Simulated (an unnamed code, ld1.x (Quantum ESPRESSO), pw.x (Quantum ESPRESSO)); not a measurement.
## From atom to crystal: TM potential for Be (Z = 4)

- Element: Be (Z = 4)
- Generator: ld1.x (Quantum ESPRESSO) 7.5
- Type: norm-conserving Troullier–Martins (Kleinman–Bylander form)
- Functional: PBE
- Relativity: scalar-relativistic
- Frozen core: [He]
- Valence charge: 2
- Reference configuration: 2s2 2p0
- Partial waves: 2s (bound): rc 1.55 bohr; 2p (bound, empty): rc 4.20 bohr; 3d channel at 0.05 Ry: rc 4.30 bohr
- Local potential: all-electron potential smoothed inside 2.40 bohr (lloc = -1)
- Core correction: none

Crystal test: sc Be in pw.x 7.5, no spin, 15³ k-points, Fermi–Dirac smearing 0.01 Ry, cutoffs 40/160 Ry. The lattice is a test structure that the element need not adopt, and mesh and smearing are coarse.

pw.x input:

```
&control
  calculation='scf', prefix='x', pseudo_dir='./', outdir='./tmp', tstress=.true., disk_io='none'
/
&system
  ibrav=0, nat=1, ntyp=1, ecutwfc=40, ecutrho=160, nbnd=8,
  occupations='smearing', smearing='fd', degauss=0.01
/
&electrons
  conv_thr=1e-09, mixing_beta=0.4, electron_maxstep=70
/
ATOMIC_SPECIES
Be 1.0 Be.UPF
CELL_PARAMETERS angstrom
  2.16429985 0.00000000 0.00000000
  0.00000000 2.16429985 0.00000000
  0.00000000 0.00000000 2.16429985
ATOMIC_POSITIONS crystal
Be 0.0000 0.0000 0.0000
K_POINTS automatic
15 15 15 0 0 0
```

```bash
pw.x < Be.scf.in > Be.scf.out
```

**Question.** How does the run end?

**Answer.** It converges; the pressure is -19.82 GPa against 0.95 GPa from all-electron LAPW. The largest radius (4.30 bohr) exceeds half the bond length (2.04 bohr), so the spheres overlap, which is one possible source of error among others. This is a poor potential for the solid. The log shows:

```
Message from routine setup:
     using ibrav=0 with symmetry is DISCOURAGED, use correct ibrav instead
     lattice parameter (alat)  =       4.0899  a.u.
     unit-cell volume          =      68.4146 (a.u.)^3
     number of electrons       =         2.00
     number of Kohn-Sham states=            8
     kinetic-energy cutoff     =      40.0000  Ry
     charge density cutoff     =     160.0000  Ry
     scf convergence threshold =      1.0E-09
     Exchange-correlation= PBE
     number of k points=   120  Fermi-Dirac smearing, width (Ry)=  0.0100
     iteration #  1     ecut=    40.00 Ry     beta= 0.40
     total energy              =      -2.22808111 Ry
     estimated scf accuracy    <       0.00152218 Ry
     iteration #  2     ecut=    40.00 Ry     beta= 0.40
     total energy              =      -2.22886416 Ry
     estimated scf accuracy    <       0.00054802 Ry
     iteration #  3     ecut=    40.00 Ry     beta= 0.40
     total energy              =      -2.22892918 Ry
     estimated scf accuracy    <       0.00000171 Ry
     iteration #  4     ecut=    40.00 Ry     beta= 0.40
     total energy              =      -2.22893000 Ry
     estimated scf accuracy    <       0.00000031 Ry
     iteration #  5     ecut=    40.00 Ry     beta= 0.40
     the Fermi energy is     5.3057 ev
!    total energy              =      -2.22893002 Ry
     estimated scf accuracy    <          1.2E-10 Ry
     smearing contrib. (-TS)   =      -0.00191042 Ry
     The total energy is F=E-TS. E is the sum of the following terms:
     one-electron contribution =       1.64110542 Ry
     hartree contribution      =       0.00566250 Ry
     xc contribution           =      -1.09887960 Ry
     ewald contribution        =      -2.77490792 Ry
     convergence has been achieved in   5 iterations
          total   stress  (Ry/bohr**3)                   (kbar)     P=     -198.17
     Message from routine punch:
     Nothing written, as per user request (disk_io='none')
```

One of the runs behind this needed 0.81 s (wall time) on one thread of Arm Neoverse V2. The host was shared with other jobs.
